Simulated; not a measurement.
# Relaxing Al3C

Level of theory: DFT PBE, scalar-relativistic, plane waves, PAW. Cutoff 420 eV, Γ-centred k mesh, Gaussian smearing, no spin polarisation in the final step.

The start puts Al3C on the BiF3 (D0_3) structure type (Fm-3m, No. 225), with C in place of Bi, Al in place of F, at a guessed volume.

```xyz
4
Lattice="0.0000 3.1103 3.1103 3.1103 0.0000 3.1103 3.1103 3.1103 0.0000" Properties=species:S:1:pos:R:3 pbc="T T T"
Al    3.1103    3.1103    3.1103
Al    1.5551    1.5551    1.5551
Al    4.6654    4.6654    4.6654
C     0.0000    0.0000    0.0000
```

Cell and atoms relax at zero pressure; the relaxation can't lower the symmetry of the start.

Formation energies are uncorrected and refer to the elements' standard structures at the same level.

(1) Which crystal results?

(2) What are its volume, energy, density and gap?

Answers

(1) It keeps Fm-3m (No. 225). The result has the BiF3 (D0_3) structure. Conventional cell: a = 6.120 Å. Around Al on Wyckoff site b (1 atom of the primitive cell) lie 8 Al at 2.65 Å and 6 C at 3.06 Å; around Al on Wyckoff site c (2 atoms of the primitive cell) lie 4 Al at 2.65 Å, 4 C at 2.65 Å and 6 Al at 3.06 Å; C is coordinated by 8 Al at 2.65 Å and 6 Al at 3.06 Å.

```xyz
4
Lattice="0.0000 3.0601 3.0601 3.0601 0.0000 3.0601 3.0601 3.0601 0.0000" Properties=species:S:1:pos:R:3 pbc="T T T"
Al    3.0601    3.0601    3.0601
Al    1.5301    1.5301    1.5301
Al    4.5902    4.5902    4.5902
C     0.0000    0.0000    0.0000
```

(2) The volume per atom is 14.33 Å³, the density is 2.69 g/cm³ and the energy over the elements is 1.14 eV/atom. The gap on the 14×14×14 mesh is 0 eV (a metal).

The final run used a 14×14×14 mesh on its 4-atom cell and 0.10 eV smearing. The k mesh leaves about 4 meV/atom of noise in metals. A structure relaxed within its symmetry needn't be a true minimum.

Cost: 2 runs of about 0.46 core-minutes in all, on Arm Neoverse V1 (shared hosts).